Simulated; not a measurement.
CdIn$_{2}$Se$_{4}$ in the program, settings compared

input.yaml:

```yaml
crystal:
  lattice:
    - [0.0, 6.125784, 0.0]
    - [6.125784, 0.0, 0.0]
    - [3.062892, 3.062892, -5.680993]
  atoms:
    - { symbol: Se, position: [0.37, 0.38, 0.74] }
    - { symbol: Se, position: [0.62, 0.11, 0.26] }
    - { symbol: Se, position: [0.89, 0.88, 0.74] }
    - { symbol: Se, position: [0.12, 0.63, 0.26] }
    - { symbol: Cd, position: [0.5, 0.5, 0.0] }
    - { symbol: In, position: [0.75, 0.25, 0.5] }
    - { symbol: In, position: [0.0, 0.0, 0.0] }
  symmetry: { tolerance: 0.0003 }
kpoints:
  mp_grid: { grid: [4, 4, 4], shift: [0, 0, 0] }
magnetization:
  spin_polarized: false
scf:
  occupations: { method: fermi_dirac, width: 0.0928 }
hamiltonian:
  pseudopotentials: { kind: paw }
  xc: pbe
basis:
  ecutwfc: 420
output:
  forces: true
  stress: true
  eigenvalues: true
  write_density: true
  write_potential: true
  elf: true
  volumetric_format: npy
```

Launch command:

```bash
dft run input.yaml --threads 1 --pin off --max-ram 2560MiB --backend cpu --events-out ev --progress --plain --runs-dir out
```

Origin of the cell: a known structure type with other elements, at an estimated volume, so it need not be a known compound.

Output of this run (shortened):

```
SCF iter   1: F=—  HF=-41330.407006 eV  Δρ=7.32e-4  dr2=1.30e-3  defer=3
SCF iter   2: F=—  HF=-41330.409122 eV  Δρ=3.85e-4  dr2=3.10e-4  defer=8
SCF iter   3: F=—  HF=-41330.409314 eV  Δρ=1.18e-4  dr2=3.91e-5  defer=8
SCF iter   4: F=—  HF=-41330.409276 eV  Δρ=4.08e-5  dr2=6.38e-6  defer=8
SCF iter   5: F=—  HF=-41330.409283 eV  Δρ=1.70e-5  dr2=5.78e-7  defer=8
SCF iter   6: F=-41330.409284 eV  HF=-41330.409283 eV  Δρ=4.22e-6  dr2=3.67e-8
SCF 1 converged in 6 iterations: F = -41330.409284 eV  dr2 = 3.67e-8
SCF converged after 6 iterations
Free energy (F): -41330.409284 eV
Harris-Foulkes:  -41330.409283 eV  (|F-HF|=4.40e-8)
Internal energy: -41330.408889 eV  (E = F + TS)
E sigma→0 (E₀):  -41330.409086 eV
Entropy (-TS):   -0.000395 eV (-0.056 meV/atom)
Fermi energy:    6.459375 eV
--- Per-component energies (eV) ---
  E_band       = -2297.117132
  E_kinetic    = 1465.278324
  E_local      = -17732.599837  (includes V_loc(G=0)·N_el)
  E_nonlocal   = -1613.722942
  E_hartree    = 8335.061934
  E_xc         = -1022.890267
  E_vxc        = -811.241731  (∫ρ·V_xc dr)
  E_paw        = -20041.054614  (= ΣΔE_a)
  E_vpaw       = -274.970741  (= ΣTr[D̂ρ^β])
  E_aug_tail   = -0.002327  (compensation charges beyond the density's cutoff)
  E_ewald      = -10720.479159
  E_smearing   = -0.000395  (= −TS)
  Σ components = -41330.409284   (vs F -41330.409284, Δ=0.00e0)
--- Forces (eV/Å), atoms counted from 1 ---
  atom   1  Se     0.311933    -0.137398     0.346694
  atom   2  Se    -0.137398    -0.311933    -0.346694
  atom   3  Se    -0.311933     0.137398     0.346694
  atom   4  Se     0.137398     0.311933    -0.346694
  atom   5  Cd    -0.000000    -0.000000     0.000000
  atom   6  In     0.000000    -0.000000     0.000000
  atom   7  In    -0.000000    -0.000000     0.000000
  max |Σ_I F_I| component: 2.17e-17 eV/Å
--- Stress (GPa, compression-positive) ---
        1.757168       0.000001      -0.000000
       -0.000001       1.757168       0.000000
       -0.000000       0.000000       2.381415
  P = ⅓ Tr σ = 1.9653 GPa (19.653 kbar)
```

The same input was run again with these changes:

1. `scf.mixing.preconditioner` default → kerker_dos; `hamiltonian.dispersion` default → d3bjatm
2. `crystal.symmetry` { tolerance: 0.0003 } → { detect: false }; `scf.algorithm` default → direct_min
3. `scf.occupations.width` 0.0928 → default; `scf.occupations.method` fermi_dirac → tetrahedron
4. `scf.lower_state_search` default → light

```
 run        end  SCF iterations  P (GPa)  max force component (eV/Å)  moment (μB)  ΔE(σ→0) (meV/atom)
base  converged               6     1.97                       0.347            –                   0
   1  converged               6     0.39                       0.352            –                   –
   2  converged               5     1.97                       0.347            –                0.00
   3  converged               6     1.96                       0.347            –               -0.02
   4  converged               6     1.97                       0.347            –                0.00
```

Energies are compared only where functional, datasets, charge and starting cell are the same.

Run 3: forces and stress under tetrahedra may miss the slope of the energy.

The base run ran for 6.3 s on 1 thread of AMD EPYC 9R45 96-Core Processor (Zen 5) (shared host), peak memory 0.57 GiB, from the program's own first density.
